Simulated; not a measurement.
All cells: G0W0@PBE, full frequency by contour deformation, hard PAW set made for 700 eV, band sums completed; response cutoff 200 eV, empty bands to 110 eV before completion, primitive cells on a 4×4×4 mesh, no spin-orbit coupling. Band edges are those of the mesh. The build that completes the sums treats q → 0 its own way. The mesh is coarse, the sums aren't at the basis limit and many cells are compressed or hypothetical, so the values aren't those of the ambient crystals.

Task: Order these cells by the G0W0 gap between the Kohn-Sham band edges, smallest first.
A.
```xyz
2
Lattice="0.0000 2.3700 2.3700 2.3700 0.0000 2.3700 2.3700 2.3700 0.0000" Properties=species:S:1:pos:R:3 pbc="T T T"
B     0.0000    0.0000    0.0000
As    1.1850    1.1850    1.1850
```
B.
```
CELL_PARAMETERS angstrom
0.00000 2.93000 2.93000
2.93000 0.00000 2.93000
2.93000 2.93000 0.00000
ATOMIC_POSITIONS crystal
Bi 0.00000 0.00000 0.00000
F 0.25000 0.25000 0.25000
F 0.50000 0.50000 0.50000
F 0.75000 0.75000 0.75000
```
C.
```cif
data_structure
_symmetry_space_group_name_H-M 'P 1'
_symmetry_Int_Tables_number 1
_cell_length_a 4.0396
_cell_length_b 4.0396
_cell_length_c 4.0396
_cell_angle_alpha 60.000
_cell_angle_beta 60.000
_cell_angle_gamma 60.000
_cell_volume 46.61
loop_
_atom_site_label
_atom_site_type_symbol
_atom_site_fract_x
_atom_site_fract_y
_atom_site_fract_z
_atom_site_occupancy
Ca1 Ca 0.00000 0.00000 0.00000 1
Se1 Se 0.50000 0.50000 0.50000 1
```
D.
```xyz
3
Lattice="0.0000 2.4704 2.4704 2.4704 0.0000 2.4704 2.4704 2.4704 0.0000" Properties=species:S:1:pos:R:3 pbc="T T T"
Zr    0.0000    0.0000    0.0000
O     1.2352    1.2352    1.2352
O     3.7056    3.7056    3.7056
```

Result: A (2.06 eV), C (3.35 eV), D (5.45 eV), B (5.69 eV).

This ran on a trial build of the method. Model cells at fixed atoms, which needn't be the relaxed known crystals. The mesh overscreens BAs strongly, which shrinks the G0W0 correction.
